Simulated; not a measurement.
**CoSn$_{3}$, a known structure type with other elements, at an estimated volume**

```
Sn Co
1.0
     4.44074    0.00000    0.00000
     0.00000    4.44074    0.00000
     0.00000    0.00000    4.44074
Sn Co
3 1
Direct
  0.00000 0.50000 0.50000
  0.50000 0.00000 0.50000
  0.50000 0.50000 0.00000
  0.00000 0.00000 0.00000
```

Level: PBE, no spin polarisation; 420 eV; 8×8×8 Γ-centred mesh; gaussian occupations (width 0.0656 eV); the program, fixed geometry.

(1) What is the formation energy?

(2) Metal or insulator?

(3) What does the stress say?

(4) How is the charge shared?

(5) What do density and ELF say about some of the short contacts?

Origin: a known structure type with other elements, at an estimated volume, so it need not be a known compound. Caveats: no spin polarisation, so a magnetic state may lie lower.

Results:

(1) 0.48 eV an atom against the elements' usual phases (free molecules for gases, crystals otherwise, with no correction for O₂ or N₂), so at this geometry it isn't bound against them. Relaxing would lower it.

(2) It is a metal, with about 4.9 states/eV a cell as the mean within 0.25 eV of the Fermi level, mostly Co d (67 %) and Sn p (19 %).

(3) The pressure is 0.6 GPa (compression positive), so with the atoms held at these fractions the cell would first expand.

(4) Bader charges in e: Co -0.17, Sn +0.06. In the mean Sn gives up most and Co takes most, against the order of Pauling's electronegativities.

(5) Sn–Sn at 3.14 Å: least valence density 0.19 e/Å³ and ELF 0.34 there. Sn–Co at 3.14 Å: least valence density 0.16 e/Å³ and ELF 0.29 there. These are pseudo-fields; inside the PAW spheres they differ from the all-electron ones.

Timing: the run behind this (4 atoms in its input) took 19 s of wall time on one thread (processor not recorded). The program was a development build.
